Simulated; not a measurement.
# Yb16Ag16F: frames of a relaxation, F_i, charge +0, atoms relaxed at the host's cell

Computed with a plane-wave PAW code (scalar-relativistic, PAW set soft_2): PBE, no spin polarisation, 420 eV cutoff, k-mesh 3×3×3.

Positions in Å and forces in eV/Å; free energies count from the last frame.

```
33
Lattice="7.506 0.000 -5.974 -7.506 0.000 -5.974 0.000 9.317 5.974" Properties=species:S:1:pos:R:3:forces:R:3 pbc="T T T" step=1 dE=0.566eV
Yb    6.073    1.106   -5.183    0.561    0.192    0.097
Yb   -1.343    1.165   -5.159   -0.012   -0.003    0.052
Yb   -1.343    5.823    0.814    0.010   -0.001   -0.013
Yb   -1.343    5.823   -5.159   -0.017   -0.001    0.003
Yb    2.410    1.165   -3.801   -0.030   -0.010   -0.149
Yb   -5.075    1.128   -3.813   -0.257    0.116   -0.188
Yb    2.410    5.823   -3.801    0.004    0.008    0.008
Yb   -5.096    5.823   -3.801   -0.010    0.003    0.015
Yb    1.371    3.522   -0.817   -0.158   -0.261    0.087
Yb    1.343    3.494   -6.788   -0.007    0.012   -0.015
Yb    1.343    8.152   -0.814   -0.010   -0.012    0.001
Yb   -6.199    8.102   -0.772    0.073    0.383   -0.068
Yb    5.096    3.494   -2.172    0.035   -0.011   -0.016
Yb   -2.410    3.494   -2.172   -0.083    0.082   -0.026
Yb    5.096    8.152   -2.172   -0.045   -0.068   -0.040
Yb   -2.410    8.152   -2.172   -0.027    0.040    0.037
Ag   -0.287    1.165   -8.137    0.042   -0.001   -0.063
Ag   -0.352    1.197   -2.151   -0.265   -0.129   -0.674
Ag    7.220    5.823   -2.163   -0.022   -0.004    0.007
Ag   -0.287    5.823   -2.163   -0.010   -0.019    0.024
Ag   -4.048    1.211   -6.837    0.952   -0.195   -0.237
Ag    3.466    1.165   -6.797   -0.075    0.000   -0.049
Ag    3.466    5.823   -0.824    0.010    0.027   -0.012
Ag   -4.040    5.823   -0.824   -0.009    0.000   -0.004
Ag    0.287    3.494   -3.810    0.022   -0.015    0.033
Ag   -7.220    3.494   -3.810   -0.090    0.105    0.154
Ag    0.287    8.152   -3.810   -0.107   -0.184    0.221
Ag    0.287    8.152    2.163    0.015    0.058    0.075
Ag    4.040    3.494   -5.150    0.020    0.001   -0.001
Ag   -3.466    3.494   -5.150    0.060    0.018    0.028
Ag   -3.466    8.152    0.824    0.045    0.007   -0.060
Ag    4.040    8.152    0.824   -0.056   -0.083    0.001
F    -6.342    1.186   -5.972   -0.556   -0.053    0.775
```

```
33
Lattice="7.506 0.000 -5.974 -7.506 0.000 -5.974 0.000 9.317 5.974" Properties=species:S:1:pos:R:3:forces:R:3 pbc="T T T" step=2 dE=0.133eV
Yb    6.235    1.178   -5.168   -0.047   -0.058   -0.084
Yb   -1.329    1.157   -5.185   -0.027    0.014   -0.039
Yb   -1.347    5.831    0.826   -0.003   -0.031   -0.015
Yb   -1.353    5.815   -5.148    0.023    0.022   -0.031
Yb    2.410    1.159   -3.864    0.029    0.025    0.040
Yb   -5.154    1.170   -3.821    0.137   -0.023   -0.070
Yb    2.410    5.813   -3.795   -0.029   -0.014   -0.013
Yb   -5.096    5.832   -3.793   -0.015    0.003   -0.022
Yb    1.285    3.423   -0.763    0.156   -0.085   -0.120
Yb    1.347    3.507   -6.775    0.011   -0.012    0.005
Yb    1.344    8.138   -0.802    0.014    0.000   -0.015
Yb   -6.165    8.248   -0.801   -0.008    0.039   -0.014
Yb    5.114    3.507   -2.176   -0.052    0.054   -0.012
Yb   -2.457    3.524   -2.202    0.009    0.000    0.040
Yb    5.054    8.114   -2.200   -0.001    0.011    0.045
Yb   -2.398    8.131   -2.173   -0.003   -0.042   -0.047
Ag   -0.271    1.163   -8.139   -0.038   -0.006    0.036
Ag   -0.443    1.158   -2.319   -0.057    0.019   -0.057
Ag    7.223    5.866   -2.126    0.032    0.041    0.031
Ag   -0.291    5.781   -2.127    0.030   -0.029    0.011
Ag   -3.888    1.153   -6.885    0.300    0.056   -0.119
Ag    3.479    1.164   -6.819    0.049   -0.006    0.014
Ag    3.444    5.801   -0.819   -0.036   -0.030    0.008
Ag   -4.057    5.841   -0.818   -0.039    0.013    0.003
Ag    0.285    3.491   -3.812    0.011    0.007    0.027
Ag   -7.244    3.559   -3.732   -0.004    0.034    0.023
Ag    0.263    8.085   -3.739    0.002   -0.002   -0.003
Ag    0.289    8.150    2.160    0.007   -0.006    0.021
Ag    4.063    3.495   -5.162    0.023   -0.015   -0.011
Ag   -3.459    3.479   -5.164   -0.025    0.005   -0.029
Ag   -3.453    8.157    0.814   -0.025    0.011   -0.004
Ag    4.058    8.148    0.811    0.042    0.029   -0.010
F    -6.389    1.181   -5.861   -0.461   -0.025    0.417
```

```
33
Lattice="7.506 0.000 -5.974 -7.506 0.000 -5.974 0.000 9.317 5.974" Properties=species:S:1:pos:R:3:forces:R:3 pbc="T T T" step=5 dE=0.000eV
Yb    6.172    1.164   -5.141    0.008    0.000   -0.003
Yb   -1.330    1.164   -5.186    0.000    0.000    0.003
Yb   -1.336    5.829    0.816    0.000    0.000    0.000
Yb   -1.336    5.816   -5.158    0.000    0.000    0.000
Yb    2.429    1.164   -3.858    0.000    0.000    0.001
Yb   -5.110    1.164   -3.814    0.001    0.000    0.001
Yb    2.399    5.819   -3.821    0.000    0.001    0.000
Yb   -5.107    5.826   -3.822    0.000   -0.001    0.000
Yb    1.344    3.306   -0.798    0.000   -0.001    0.000
Yb    1.349    3.455   -6.780    0.000    0.001    0.000
Yb    1.349    8.190   -0.807    0.000   -0.001    0.000
Yb   -6.162    8.340   -0.798    0.000    0.001    0.000
Yb    5.107    3.606   -2.197    0.000   -0.001    0.000
Yb   -2.449    3.570   -2.195    0.000    0.000    0.000
Yb    5.058    8.075   -2.195    0.000    0.000    0.000
Yb   -2.400    8.039   -2.197    0.000    0.001   -0.001
Ag   -0.355    1.164   -8.138    0.000    0.000    0.000
Ag   -0.495    1.164   -2.321   -0.001    0.000   -0.002
Ag    7.303    5.898   -2.093    0.000    0.000    0.000
Ag   -0.203    5.747   -2.094    0.000    0.000    0.000
Ag   -3.775    1.164   -6.969   -0.001    0.000    0.000
Ag    3.535    1.164   -6.831    0.000    0.000    0.000
Ag    3.373    5.795   -0.823   -0.001    0.001    0.000
Ag   -4.133    5.851   -0.823   -0.001   -0.001    0.000
Ag    0.297    3.480   -3.809    0.000    0.000    0.000
Ag   -7.243    3.572   -3.716   -0.001    0.001    0.001
Ag    0.264    8.074   -3.716   -0.001   -0.001    0.001
Ag    0.297    8.165    2.165    0.000    0.000    0.000
Ag    4.064    3.511   -5.177    0.001   -0.001    0.001
Ag   -3.454    3.483   -5.182    0.000    0.000    0.001
Ag   -3.454    8.162    0.792    0.000    0.000    0.001
Ag    4.064    8.134    0.797    0.001    0.001    0.001
F    -6.553    1.164   -5.685   -0.004    0.000    0.000
```

Caveats: 4f shell without a U, which puts 4f levels too near the Fermi level.

Wall time of the runs: PBE single point (32 atoms), 32 s; PBE cell relaxation (2 runs, 8 atoms), 75 s to 3 min each; PBE relaxation (33 atoms), 16 min. They ran on 8 threads of Intel Xeon Platinum 8259CL (Skylake/Cascade Lake). Launch command: `dft run input.yaml --threads 8 --pin off --max-ram 14336MiB --backend cpu --events-out ev --progress --plain --runs-dir out`. The times give a sense of scale, and aren't a controlled comparison. The machines were shared, so the times are rough. The program was a development build.
